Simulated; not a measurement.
An input:

```yaml
crystal:
  lattice:
    - [-2.4552598667, 2.2683351774, 1.3567985631]
    - [2.2683351774, -2.4552598667, 1.3567985631]
    - [2.8961525336, 2.8961525336, -1.6991514741]
  atoms:
    - { symbol: Ga, position: [0.9891191819, 0.0108808181, 1.0] }
    - { symbol: Ga, position: [0.7608808181, 0.2391191819, 0.5] }
hamiltonian:
  xc: rpbe
  pseudopotentials:
    kind: paw
    paw:
      Ga: "pseudopotentials/Ga.paw"
basis:
  ecutwfc: 420
  fft_grid_basis: typed
kpoints:
  mp_grid: { grid: [15, 15, 9], shift: [0, 0, 0] }
magnetization:
  spin_polarized: false
scf:
  occupations: { method: fermi_dirac, width: 0.1 }
  lower_state_search: "off"
output:
  stress: true
```

and its output:

```
Engine: dft, x86_64-unknown-linux-gnu
Pseudopotentials: kind: paw
Pseudopotential: Ga, paw, valence charge 13, recommended cutoff 420 eV (normal) 
Functional definition: RPBE
  parameter kappa = 0.804
  parameter beta = 0.06672455060314922
  exchange = rpbe_x(kappa = kappa, mu = beta*pi^2/3)
  correlation = pbe_c(beta = beta)
Crystal: 2 atoms, lattice volume = 35.622 Å³
Basis set: ecut = 420 eV, 697 PW (Γ)
Bands: 17, of which v1, the nominal top of the filled ones, is band 13 counted from 1 (12 counted from 0)
Symmetry: 4 space group operations
Space group: C2/c (ITA 15), of the structure as read, at distance tolerance 3.3e-5 Å
k-points: 544 of 2025
Non-local potential: Ga, projectors of the file, l = 0: 2, l = 1: 2, l = 2: 3, l = 3: 1
PAW form: soft (Blöchl's): semilocal exchange-correlation on the pseudo side does not see the compensation charge
PAW frozen core: Ga, regenerated for the run's functional, and the local potential with it (the file was generated under x = pbe(κ = 0.804, μ = 0.2195149727645171), c = pbe(β = 0.06672455060314922))
PAW one-centre angular grid: Ga, 590 points (default); XC on 64 Gauss nodes
Initial density: superposition of atomic densities (neutral atoms: chi_scale 0, normalization atom), corrected by the library's trained network
Initial wavefunctions: pseudopotential atomic-orbital guess
Functional: x = rpbe, c = pbe(β = 0.06672455060314922)
SCF iter   1: F=—  HF=-7577.046150 eV  |F-HF|=—  |Δ(HF+E_count)|=         —  Δρ=3.82e-3  dr2=1.87e-3  ethr=1.77e-3  ⟨swp⟩=5.1  Hψ=43512  notcnv=0
SCF iter   2: F=—  HF=-7577.045079 eV  |F-HF|=—  |Δ(HF+E_count)|=   1.07e-3  Δρ=1.08e-3  dr2=4.03e-4  ethr=7.18e-6  ⟨swp⟩=2.0  Hψ=19122  notcnv=0
SCF iter   3: F=—  HF=-7577.044966 eV  |F-HF|=—  |Δ(HF+E_count)|=   1.13e-4  Δρ=9.06e-4  dr2=2.10e-4  ethr=1.55e-6  ⟨swp⟩=2.0  Hψ=14673  notcnv=0
SCF iter   4: F=—  HF=-7577.044984 eV  |F-HF|=—  |Δ(HF+E_count)|=   1.88e-5  Δρ=1.76e-4  dr2=1.15e-5  ethr=8.07e-7  ⟨swp⟩=2.1  Hψ=10783  notcnv=0
SCF iter   5: F=—  HF=-7577.044982 eV  |F-HF|=—  |Δ(HF+E_count)|=   2.40e-6  Δρ=4.05e-5  dr2=5.89e-7  ethr=4.41e-8  ⟨swp⟩=2.0  Hψ=15165  notcnv=0
SCF iter   6: F=-7577.044982 eV  HF=-7577.044982 eV  |F-HF|=8.13e-8  |Δ(HF+E_count)|=   4.93e-9  Δρ=1.65e-5  dr2=6.22e-8  ethr=3.85e-10  ⟨swp⟩=5.0  Hψ=39099  notcnv=0
SCF 1 converged in 6 iterations: F = -7577.044982 eV  dr2 = 6.22e-8
SCF converged after 6 iterations
Free energy (F): -7577.044982 eV
Harris-Foulkes:  -7577.044982 eV  (|F-HF|=8.13e-8)
Internal energy: -7577.021115 eV  (E = F + TS)
E sigma→0 (E₀):  -7577.033048 eV
Entropy (-TS):   -0.023867 eV (-11.934 meV/atom)
Fermi energy:    10.560449 eV
--- Per-component energies (eV) ---
  E_band       = -51.072724
  E_kinetic    = 230.786027
  E_local      = -3527.178880  (includes V_loc(G=0)·N_el)
  E_nonlocal   = 844.209643
  E_hartree    = 1663.723125
  E_xc         = -139.595811
  E_vxc        = -117.016430  (∫ρ·V_xc dr)
  E_paw        = -3982.259004  (= ΣΔE_a)
  E_vpaw       = -809.303793  (= ΣTr[D̂ρ^β])
  E_aug_tail   = -0.000221  (compensation charges beyond the density's cutoff)
  E_ewald      = -2666.457854
  E_core_change = -0.248139  (= ΣΔE_core)
  E_smearing   = -0.023867  (= −TS)
  E_closure    = 0.000000  (closes the sum)
  Σ components = -7577.044982   (vs F -7577.044982, Δ=0.00e0)
--- Stress (GPa, compression-positive) ---
        7.654305       0.212475       0.130126
        0.212475       7.654305       0.130126
        0.130126       0.130126       7.470886
  P = ⅓ Tr σ = 7.5932 GPa (75.932 kbar)
```

Cost: the RPBE equation of state behind this (2 atoms in its input) needed 8.3 s (wall time) on 2 threads of Intel Xeon Platinum 8375C (Ice Lake). The host was shared, so the time is rough. The program was a development build.
